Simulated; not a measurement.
## Zone-centre phonons of MgTe at 16.8 GPa: input and output

Level of theory: DFT LDA, scalar-relativistic, plane waves, PAW.

Launched with:
```bash
dft run input.yaml --threads 1 --pin off --max-ram 2560MiB --backend cpu --events-out ev --progress --plain --runs-dir out
```

Input (bare energies are in eV):
```yaml
crystal:
  lattice:
    - [3.3884, 0.0, 0.0]
    - [0.0, 3.3884, 0.0]
    - [0.0, 0.0, 3.3884]
  atoms:
    - { symbol: Mg, position: [0.0, 0.0, 0.0] }
    - { symbol: Te, position: [0.5, 0.5, 0.5] }
basis:
  ecutwfc: 420
kpoints:
  mp_grid: { grid: [12, 12, 12] }
hamiltonian:
  xc: lda
scf:
  occupations: { method: fermi_dirac, width: 0.15 }
output:
  eigenvalues: true
phonons:
  method: dfpt
  eigenvectors: true
```

Results section of the output:
```
--- Phonons (Γ-DFPT): 2 representative perturbations + reference, on 196 of 1728 k-points (Σ response iterations 6) ---
  k mesh reduced under 8 symmetry operations, with k and −k counted as one. Each operation leaves every solved perturbation unchanged. A smaller set is not used because it would not reduce the number of displacements ...
  ASR residual: 6.005e-5 → 0.000e0 eV/Å²; symmetrization residual: 1.982e-6 eV/Å²
  ASR residual per site (eV/Å²): 2.07e-5 6.00e-5
  Γ frequencies (cm⁻¹): 0.00 0.00 0.00 195.85 195.85 195.85
  non-analytic LO–TO correction: not included (Born effective charges unavailable; polar crystals: no LO–TO splitting at Γ)
```

Time: 57 s on 1 thread of Intel(R) Xeon(R) Processor @ 2.50GHz (Skylake/Cascade Lake), on a shared host, peak memory 0.67 GiB.

The cell is the ideal cubic caesium chloride prototype; this isn't the usual structure of the compound. In a metal, frequencies and elastic constants depend on the k mesh and the smearing, soft modes and shear constants most.